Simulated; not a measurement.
This Ti3WN4 structure is the end of a relaxation. The cell was found from a structure generator's guess, not taken from experiment.

Theory: DFT PBE, scalar-relativistic, plane waves, PAW. Cutoff 420 eV, Γ-centred mesh, Gaussian smearing, no spin polarisation.

```
Ti W N
1.0
     4.26883    0.00000    0.00000
     0.00000    4.26883    0.00000
     0.00000    0.00000    4.26883
Ti W N
3 1 4
Direct
  0.50000 0.00000 0.50000
  0.50000 0.50000 0.00000
  0.00000 0.50000 0.50000
  0.00000 0.00000 0.00000
  0.00000 0.50000 0.00000
  0.50000 0.50000 0.50000
  0.00000 0.00000 0.50000
  0.50000 0.00000 0.00000
```

The zero of energy is the elements' standard structures at the same level (N₂ as a molecule); no fitted shifts are applied.

**Question.** Find its symmetry and describe it.

**Answer.** Pm-3m (No. 221), with Ti and W ordered on rock salt sites. Conventional cell: a = 4.269 Å. Ti is surrounded by 6 N at 2.13 Å, 4 W at 3.02 Å and 8 Ti at 3.02 Å; W is surrounded by 6 N at 2.13 Å and 12 Ti at 3.02 Å; around N on a site of symmetry 4/mmm lie 2 W at 2.13 Å and 4 Ti at 2.13 Å; N on a site of symmetry m-3m is surrounded by 6 Ti at 2.13 Å.

**Question.** How far does it lie from the elements in energy?

**Answer.** −1.26 eV/atom. Whether it is stable depends on the other phases of the system, which aren't compared here.

**Question.** Is it a metal?

**Answer.** Yes, bands cross the Fermi level on the 10×10×10 mesh.

The last run used a 10×10×10 mesh for its 8-atom cell and Gaussian smearing of 0.10 eV. Spin–orbit coupling, which can matter for W, is left out. A structure relaxed within its symmetry needn't be a true minimum.

Wall time of the runs with 8 atoms in the input, where recorded: PBE single point, 6.4 s; PBE cell relaxation (2 runs), 19 to 41 s each. They ran on one thread of Intel Xeon 6975P-C (Granite Rapids). Launch command: `dft run input.yaml --threads 1 --pin off --max-ram 2560MiB --backend cpu --events-out ev --progress --plain --runs-dir out`. The times give a sense of scale, and aren't a controlled comparison. The hosts were shared with other jobs. The program was a development build.
